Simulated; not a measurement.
System: PbIBr, a cell derived from the structure in space group 62 by a strain and random displacements, 12 atoms in the cell.

Computed with PBE, plane waves, PAW datasets (earlier set, tuned by hand).

Cutoff 680 eV; k-mesh 3×1×1 Γ-centred; Fermi–Dirac smearing of 0.15 eV; no spin polarisation; no spin–orbit coupling.

```
Pb I Br
1.0
    -0.03376   -4.40877    0.05165
    -8.67327   -0.06693    0.13404
     0.16280    0.12437  -10.59960
Pb I Br
4 4 4
Cartesian
  -1.4274 -2.5041 -10.0560
  -3.9238 -0.3926 -6.8203
  -8.3792 -0.4574 -4.7725
  -5.8018 -2.7847 -1.4216
  -2.6959 -0.5369 -1.2874
  -7.0754 -2.6384 -6.4323
  -2.6239 -2.5848 -5.0004
  -6.9726 -0.3627 -10.2950
  -8.4386 -2.7378 -2.5463
  -5.6760 -0.4121 -3.6347
  -3.9434 -2.6108 -8.9383
  -1.2138 -0.3927 -7.8971
```

Forces on the other atoms:

| atom | Fx (eV/Å) | Fy (eV/Å) | Fz (eV/Å) |
| --- | --- | --- | --- |
| Pb1 | 1.080 | -0.273 | -0.011 |
| Pb2 | -0.205 | 0.026 | 0.122 |
| Pb4 | 0.175 | 0.176 | -0.050 |
| I5 | -0.414 | 0.237 | -0.604 |
| I6 | 0.523 | -0.202 | -0.669 |
| I7 | -0.019 | -0.031 | 0.341 |
| I8 | -0.116 | -0.022 | 0.475 |
| Br9 | -0.202 | 0.248 | 0.174 |
| Br11 | -0.801 | -0.005 | 0.004 |
| Br12 | -0.037 | 0.095 | 0.128 |

What forces (eV/Å) act on Pb3 and Br10, and what is the pressure?

Pb3: (-0.220, 0.058, 0.287); Br10: (0.235, -0.307, -0.196). The pressure is 3.52 GPa.

The stress includes the program's correction for the finite plane-wave basis.

The k-mesh is coarse, so these values belong to this mesh and can lie far from the converged ones. Spin–orbit coupling is left out, which matters for 6p elements such as Tl, Pb and Bi.
